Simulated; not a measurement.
# ScPt from its elements: all-electron against pseudopotential results

```
Sc Pt
1.0
     3.30363    0.00000    0.00000
     0.00000    3.30363    0.00000
     0.00000    0.00000    3.30363
Sc Pt
1 1
Direct
  0.50000 0.50000 0.50000
  0.00000 0.00000 0.00000
```

The cell comes from a relaxation on PAW files under the same functional, begun from a database entry that needn't be the ground state.

Computed with an electronic-structure code; functional PBE, scalar-relativistic. Settings: a Γ-centred 13×13×13 k mesh, Fermi–Dirac smearing of 0.05 eV, no spin polarisation. Methods: LAPW: all electrons, basis error target 0.5 meV/atom; PAW: frozen-core files, cutoff 420 eV.

The elements are taken as Pt fcc, Sc hcp, each relaxed on PAW files under the same functional and computed by the same method as the compound; zero-point and thermal terms are left out.

Spin–orbit coupling is left out, which matters for the heavy atoms.

(1) Give the formation energy by each method, with the residual pressure at this cell and the LAPW gap.

(2) Give the LAPW value for one formula unit in kJ/mol.

(3) How does the cell move when LAPW relaxes it further?

Answers

(1) 

| method | ΔE(formation) (eV/atom) | P at this cell (GPa) | gap (eV) |
| --- | --- | --- | --- |
| LAPW | -1.215 | 0.00 | 0.00 |
| PAW | -1.216 | -0.01 | – |

(2) -1.215 eV/atom × 2 atoms × 96.485 kJ/(mol·eV) = -234.5 kJ/mol, at zero temperature and without zero-point motion.

(3) It takes no step: the LAPW pressure of 0.00 GPa and the forces already lie within the run's tolerances.

Cost: 3 timed runs behind this (inputs of 2 atoms) needed 3.3 to 24 s of wall time each, on 2 threads of Arm Neoverse V1. Launch command: `dft run input.yaml --threads 2 --pin off --max-ram 5120MiB --backend cpu --events-out ev --progress --plain --runs-dir out`. The hosts were shared, so the times are rough. The program was a development build.
